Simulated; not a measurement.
input.yaml

```yaml
crystal:
  lattice:
    - [-2.1201073932, 2.1200417444, 1.2127754861]
    - [2.1200417444, -2.1201073932, 1.2127754861]
    - [2.1203967051, 2.1203967051, -1.2128957221]
  atoms:
    - { symbol: Co, position: [0.9999945772, 5.4228e-06, 1.0] }
    - { symbol: Co, position: [0.7500054228, 0.2499945772, 0.5] }
hamiltonian:
  xc: r2scan
  pseudopotentials:
    kind: paw_fr
    paw:
      Co: "pseudopotentials/Co.paw"
basis:
  ecutwfc: 500
  fft_grid_basis: typed
kpoints:
  mp_grid: { grid: [15, 15, 11], shift: [0, 0, 0] }
magnetization:
  noncollinear: true
  spin_orbit: true
scf:
  occupations: { method: fermi_dirac, width: 0.1 }
```

and its output:

```
Engine: dft, x86_64-unknown-linux-gnu
Pseudopotentials: kind: paw_fr
Pseudopotential: Co, paw_fr, valence charge 17, recommended cutoff 500 eV (meta_gga) 
Functional definition: r2SCAN
  parameter k0 = 0.174
  parameter k1 = 0.065
  parameter a1 = 4.9479
  exchange = r2scan_x(k0 = k0, k1 = k1, a1 = a1)
  correlation = r2scan_c
non-collinear run that drives no moment, with spin-orbit: no starting moment large enough to seed its density (crystal.atoms[].spin), no starting occupations that ask for one, no magnetisation constraint and no magnetic field, so the semilocal B_xc is pinned to zero
Crystal: 2 atoms, lattice volume = 21.807 Å³
Basis set: ecut = 500 eV, 557 PW (Γ), exchange–correlation on 96×96×96 points (64 copies of the dense FFT grid, shifted against one another)
Bands: 42, of which v1, the nominal top of the filled ones, is band 34 counted from 1 (33 counted from 0)
Symmetry: 4 space group operations + 4 with time reversal
Magnetic group: BNS 15.86 (UNI 93), of the structure as read, at distance tolerance 2.8e-5 Å
k-points: 664 of 2475
Projection manifold: j_resolved (fully-relativistic pseudo-atomic orbitals)
Non-local potential: Co, projectors of the file, l = 0: 3, l = 1: 4, l = 2: 6, l = 3: 2
PAW form: soft (Blöchl's): semilocal exchange-correlation on the pseudo side does not see the compensation charge
PAW frozen core: Co, regenerated for the run's functional (the file was generated under x = pbe(κ = 0.804, μ = 0.2195149727645171), c = pbe(β = 0.06672455060314922))
PAW one-centre angular grid: Co, 590 points (default); XC on 224 Gauss nodes
Initial density: superposition of atomic densities (chi_scale 0.1, normalization cell)
Initial wavefunctions: pseudopotential atomic-orbital guess
Functional: x = r2scan, c = r2scan; τ floored in thin density (d = 2e-4 eV/Å³)
iter 1 solved again at ethr=1.35e-4 eV; its pass at ethr=3.10e-3 eV (dr2=4.59e-2 eV) is discarded
SCF iter   1: F=—  HF=-10258.058996 eV  |F-HF|=—  |Δ(HF+E_count)|=         —  Δρ=2.36e-2  dr2=4.48e-2  dr2_τ=1.38e-2  dr2_m=0.00e0 (ungated)  ethr=1.35e-4  |M|=0.00e0 ∫|m|=0.00e0 μB  |m|>n=0.0e0 m-floor=0.0e0 τ_xc=0.0e0  β_m=0.30  ⟨swp⟩=1.3  Hψ=86845  notcnv=0
SCF iter   2: F=—  HF=-10258.204029 eV  |F-HF|=—  |Δ(HF+E_count)|=   1.45e-1  Δρ=1.95e-2  dr2=3.84e-2  dr2_τ=1.12e-3  dr2_m=0.00e0 (ungated)  ethr=1.32e-4  |M|=0.00e0 ∫|m|=0.00e0 μB  |m|>n=0.0e0 m-floor=0.0e0 τ_xc=0.0e0  β_m=0.65  ⟨swp⟩=2.0  Hψ=22580  notcnv=0
SCF iter   3: F=—  HF=-10258.282351 eV  |F-HF|=—  |Δ(HF+E_count)|=   7.83e-2  Δρ=3.24e-2  dr2=1.17e-1  dr2_τ=1.65e-4  dr2_m=0.00e0 (ungated)  ethr=1.13e-4  |M|=0.00e0 ∫|m|=0.00e0 μB  |m|>n=0.0e0 m-floor=0.0e0 τ_xc=0.0e0  β_m=0.49  ⟨swp⟩=2.3  Hψ=28199  notcnv=0
SCF iter   4: F=—  HF=-10258.255654 eV  |F-HF|=—  |Δ(HF+E_count)|=   2.67e-2  Δρ=2.74e-3  dr2=8.00e-4  dr2_τ=4.70e-5  dr2_m=0.00e0 (ungated)  ethr=1.13e-4  |M|=0.00e0 ∫|m|=0.00e0 μB  |m|>n=0.0e0 m-floor=0.0e0 τ_xc=0.0e0  β_m=0.59  ⟨swp⟩=2.5  Hψ=29199  notcnv=0  defer=2
SCF iter   5: F=—  HF=-10258.256362 eV  |F-HF|=—  |Δ(HF+E_count)|=   7.08e-4  Δρ=2.45e-3  dr2=7.03e-4  dr2_τ=3.49e-6  dr2_m=0.00e0 (ungated)  ethr=2.35e-6  |M|=0.00e0 ∫|m|=0.00e0 μB  |m|>n=0.0e0 m-floor=0.0e0 τ_xc=0.0e0  β_m=0.71  ⟨swp⟩=2.3  Hψ=27560  notcnv=0  defer=2
SCF iter   6: F=—  HF=-10258.256376 eV  |F-HF|=—  |Δ(HF+E_count)|=   1.42e-5  Δρ=8.38e-4  dr2=8.06e-5  dr2_τ=1.25e-7  dr2_m=0.00e0 (ungated)  ethr=2.07e-6  |M|=0.00e0 ∫|m|=0.00e0 μB  |m|>n=0.0e0 m-floor=0.0e0 τ_xc=0.0e0  β_m=0.77  ⟨swp⟩=2.1  Hψ=21158  notcnv=0  defer=2
SCF iter   7: F=—  HF=-10258.256374 eV  |F-HF|=—  |Δ(HF+E_count)|=   2.01e-6  Δρ=5.23e-4  dr2=3.26e-5  dr2_τ=1.20e-7  dr2_m=0.00e0 (ungated)  ethr=2.37e-7  |M|=0.00e0 ∫|m|=0.00e0 μB  |m|>n=0.0e0 m-floor=0.0e0 τ_xc=0.0e0  β_m=0.71  ⟨swp⟩=1.0  Hψ=13912  notcnv=0  defer=2
SCF iter   8: F=—  HF=-10258.256370 eV  |F-HF|=—  |Δ(HF+E_count)|=   4.52e-6  Δρ=1.50e-4  dr2=2.75e-6  dr2_τ=1.08e-8  dr2_m=0.00e0 (ungated)  ethr=9.58e-8  |M|=0.00e0 ∫|m|=0.00e0 μB  |m|>n=0.0e0 m-floor=0.0e0 τ_xc=0.0e0  β_m=0.85  ⟨swp⟩=2.6  Hψ=20104  notcnv=0  defer=2
SCF iter   9: F=-10258.256369 eV  HF=-10258.256370 eV  |F-HF|=3.79e-8  |Δ(HF+E_count)|=   3.76e-7  Δρ=2.06e-5  dr2=5.62e-8  dr2_τ=3.12e-10  dr2_m=0.00e0 (ungated)  ethr=2.94e-10  |M|=0.00e0 ∫|m|=0.00e0 μB  |m|>n=0.0e0 m-floor=0.0e0 τ_xc=0.0e0  ⟨swp⟩=1.6  Hψ=45392  notcnv=0
SCF 1 converged in 9 iterations: F = -10258.256369 eV  dr2 = 5.62e-8
SCF converged after 9 iterations
Magnetization: |M| = 0.0000 μB,  M = (+0.0000, +0.0000, +0.0000) μB
Absolute magnetization: 0.0000 μB (∫|m|)
  site 0: m = (+0.0000, +0.0000, +0.0000) μB, |m| = 0.0000 μB  (R = 0.91 Å)
  site 1: m = (+0.0000, +0.0000, +0.0000) μB, |m| = 0.0000 μB  (R = 0.91 Å)
Free energy (F): -10258.256369 eV
Harris-Foulkes:  -10258.256370 eV  (|F-HF|=3.79e-8)
Internal energy: -10258.121504 eV  (E = F + TS)
E sigma→0 (E₀):  -10258.188937 eV
Entropy (-TS):   -0.134866 eV (-67.433 meV/atom)
Fermi energy:    18.347831 eV
--- Per-component energies (eV) ---
  E_band       = -537.070218
  E_kinetic    = 914.866587
  E_local      = -5813.480125  (includes V_loc(G=0)·N_el)
  E_nonlocal   = 917.667879
  E_hartree    = 2449.598849
  E_xc         = -315.295003
  E_vxc        = -459.947348  (∫ρ·V_xc dr)
  E_paw        = -3049.342008  (= ΣΔE_a)
  E_vpaw       = -1024.868171  (= ΣTr[D̂ρ^β])
  E_aug_tail   = 0.000070  (compensation charges beyond the density's cutoff)
  E_vtau       = 29.469780  (kinetic-family band-sum trace: ∫τ·v_τ [+ j·A + Jᵃ·Aᵃ] dr)
  E_ewald      = -5361.547238
  E_core_change = -0.590515  (= ΣΔE_core)
  E_smearing   = -0.134866  (= −TS)
  E_closure    = 0.000000  (closes the sum)
  Σ components = -10258.256369   (vs F -10258.256369, Δ=0.00e0)
```

Command:

```sh
dft run input.yaml --threads 1 --pin off --max-ram 3584MiB --backend cpu --events-out ev --progress --plain --runs-dir out
```

On 1 thread of Intel(R) Xeon(R) Platinum 8259CL CPU @ 2.50GHz (Skylake/Cascade Lake) (shared host) this took about 310 s of wall time and 310 s of CPU time.
